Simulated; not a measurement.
Guessed and relaxed cells of SiW₂

The guess for SiW₂ was proposed by analogy with related compounds (I4/mcm, No. 140). Its size is a guess.

start:

Space group I4/mcm (No. 140). a = 6.150 Å, b = 6.150 Å, c = 5.010 Å, α = 90.00°, β = 90.00°, γ = 90.00°
```tsv
atom	site	symmetry	x	y	z
Si	4a	422	0.0000	0.0000	0.7500
W	8h	m.2m	0.1620	0.6620	0.0000
```

Level of theory: DFT PBE, scalar-relativistic, plane waves, PAW. Cutoff 420 eV, Gaussian smearing, Γ-centred meshes. Cell and atoms relax first on a coarse mesh, the cell is then made exact in the group found at 0.06 to 0.08 Å, and last on a converged mesh; the steps can't lower the symmetry of their start. No spin polarisation.

end:

Space group I4/mcm (No. 140). a = 5.978 Å, b = 5.978 Å, c = 4.925 Å, α = 90.00°, β = 90.00°, γ = 90.00°
```json
{"atom": "Si", "site": "4a", "symmetry": "422", "x": "0.0000", "y": "0.0000", "z": "0.2500"}
{"atom": "W", "site": "8h", "symmetry": "m.2m", "x": "0.6592", "y": "0.1592", "z": "0.0000"}
```

The symmetry stays I4/mcm (No. 140). The volume per atom shrinks by 7.1 %, from 15.8 to 14.7 Å³. The shortest distance goes from 2.50 Å (Si–Si) to 2.46 Å (Si–Si).

| Property | Result |
| --- | --- |
| Volume per atom | 14.67 Å³ |
| Density | 14.94 g/cm³ |
| Energy over the elements | −0.14 eV/atom |
| Gap on the 8×8×8 mesh of the 6-atom cell | 0 eV (a metal) |

Formation energies are uncorrected and refer to the elements' standard structures at the same level.

The last run used Gaussian smearing of 0.10 eV. These runs have no spin–orbit coupling, which can matter for W. A structure relaxed within its symmetry needn't be a true minimum. Another cell of the same search, in P4/nmm, lies 24 meV/atom lower, so this cell isn't the stable form at this level.

Cost: 3 of the runs behind this (PBE cell relaxation; inputs of 6 atoms) took 17 to 76 s of wall time each, on one thread of Arm Neoverse V1. Launch command: `dft run input.yaml --threads 1 --pin off --max-ram 2560MiB --backend cpu --events-out ev --progress --plain --runs-dir out`. The hosts were shared, so the times are rough. The program was a development build.
